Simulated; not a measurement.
## Sn₂S₃ under strain — electrostatic potentials at the S nuclei

Cell: an entry of the Crystallography Open Database (COD), relaxed with PBE at fixed cell and then changed (z compressed by 2 %, ions relaxed).

```
Sn S
1.0
     8.86400    0.00000    0.00000
     0.00000    3.74700    0.00000
     0.00000    0.00000   13.73960
Sn S
8 12
Direct
  0.16802 0.25000 0.94830
  0.83198 0.75000 0.05170
  0.66802 0.25000 0.55170
  0.33198 0.75000 0.44830
  0.49209 0.75000 0.82926
  0.50791 0.25000 0.17074
  0.99209 0.75000 0.67074
  0.00791 0.25000 0.32926
  0.29002 0.25000 0.78341
  0.70998 0.75000 0.21659
  0.79002 0.25000 0.71659
  0.20998 0.75000 0.28341
  0.98306 0.75000 0.89034
  0.01694 0.25000 0.10966
  0.48306 0.75000 0.60966
  0.51694 0.25000 0.39034
  0.34238 0.75000 0.00877
  0.65762 0.25000 0.99123
  0.84238 0.75000 0.49123
  0.15762 0.25000 0.50877
```

Atom numbers follow the list; atoms alike are taken as one site, whose name carries the number of the first.

The numbers come from a DFT calculation (PBE, plane waves and PAW, scalar-relativistic, 420 eV cutoff, Γ-centred 4×9×3 k-points, Fermi–Dirac smearing 0.02 eV).

The potential at a nucleus is that of all electrons and the other nuclei. A higher potential binds the core electrons more strongly, so differences between sites of one element are the initial-state part of core-level shifts.

(1) Rank the S sites by the potential at the nucleus, lowest first, and give each against the lowest.
A. atom 17: 3 Sn at 2.57–2.80 Å; also 2 Sn at 3.26 Å
B. atom 13: 4 Sn at 2.59–3.02 Å
C. atom 9: 3 Sn at 2.51–2.67 Å

## Answers

(1) C (0.00 V), A (0.14 V), B (0.33 V).

The run behind this (20 atoms in its input) took 2.4 min of wall time on 4 threads of Arm Neoverse V1, with a peak memory of 2.2 GiB. Command: `dft run input.yaml --threads 4 --pin off --max-ram 8192MiB --backend cpu --events-out ev --progress --plain --runs-dir out`. The host was shared with other jobs. The program was a development build.
